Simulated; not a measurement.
**Two states of RuN**

```
Ru N
1.0
     4.31121    2.15560    2.15560
     2.15560    4.31121    2.15560
     2.15560    2.15560    4.31121
Ru N
2 2
Direct
  0.00000 0.00000 0.00000
  0.50000 0.50000 0.50000
  0.25000 0.25000 0.25000
  0.75000 0.75000 0.75000
```

Single point with PBE, with U_eff = 3.34 eV on Ru d (all-electron-ortho-atomic projectors). Cutoff 420 eV, PAW datasets, 7×7×7 Γ-centred k mesh, fermi-dirac filling (width 0.1 eV).

State A: Ru1 up, Ru2 down (collinear spin). State B: Ru1 up, Ru2 up (collinear spin).

Problem. Compare the two self-consistent states.

Solution. State B is lower by 8.7 meV an atom at zero smearing. So small a gap isn't resolved on this mesh where a state is a metal.

```
state  free energy (meV/atom)  largest moment in a small sphere (μB)  net moment (μB/cell)  gap on mesh (eV)  pressure (GPa)  largest force (eV/Å)
    A                     8.7                                   0.71                  0.00             metal             9.2                  0.00
    B                     0.0                                   0.84                  2.33             metal             7.1                  0.19
```

Origin: a known structure type with other elements, at an estimated volume, so it need not be a known compound. Caveats: the state breaks the symmetry of the cell; the k mesh is coarse if the cell is a metal.

Of two timed runs behind this (inputs of 4 atoms), the shorter took 33 s of wall time and the longer 95 s, on one thread (processor not recorded). The program was a development build.
